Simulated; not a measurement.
Computed with an electronic-structure code, DFT PBE, scalar-relativistic, plane waves, PAW. Cutoff 420 eV, Γ-centred meshes of about 0.25 Å⁻¹ or finer for metals and 0.3 Å⁻¹ for insulators (2π included), Gaussian smearing. No spin polarisation.

All energies are static (0 K, no zero-point motion).

Compare these two cells of Ta2Be, each relaxed at this level.

A. Space group I4/mcm (No. 140), tetragonal, a = 6.031 Å, c = 4.916 Å. Around Ta lie 4 Be at 2.58 Å, 3 Ta at 2.74–2.89 Å and 8 Ta at 3.13–3.20 Å; Be is surrounded by 2 Be at 2.46 Å and 8 Ta at 2.58 Å.

B. Space group P6_3/mmc (No. 194), hexagonal, a = 4.456 Å, c = 5.306 Å. Around Ta on a site of symmetry -3m lie 2 Ta at 2.65 Å, 6 Be at 2.89 Å and 6 Ta at 2.89 Å; Ta on a site of symmetry -6m2 has 5 Be at 2.57–2.65 Å, 6 Ta at 2.89 Å and 6 Ta at 3.70 Å; Be is surrounded by 5 Ta at 2.57–2.65 Å and 6 Ta at 2.89 Å.

Problem. Which form is favoured at zero pressure, and by what margin per atom?

Solution. A is lower, by 167 meV/atom. A has space group I4/mcm (No. 140), 14.9 Å³/atom and no gap on its mesh; B has the Ni2In type, space group P6_3/mmc (No. 194), 15.2 Å³/atom and no gap. Counting all near atoms (those within 1.25 times the shortest distance at each site; a slash parts the counts of unlike sites), A has Ta 15, Be 10 and B has Ta 11/14, Be 11. Both come from trial cells of a structure search.

Spin–orbit coupling, which can matter for Ta, is left out. Cells relaxed within their symmetry can be saddle points.

Wall-clock times, where recorded: PBE cell relaxation (2 runs, 6 atoms), 1.8 to 2.1 min each on one thread; PBE phonon run, 14 min on 3 threads. They ran on AMD EPYC 7571. Launch command of the longest: `dft run input.yaml --threads 3 --pin off --max-ram 7680MiB --backend cpu --events-out ev --progress --plain --runs-dir out`. This isn't a like-for-like benchmark. The hosts were shared, and the program was a development build.
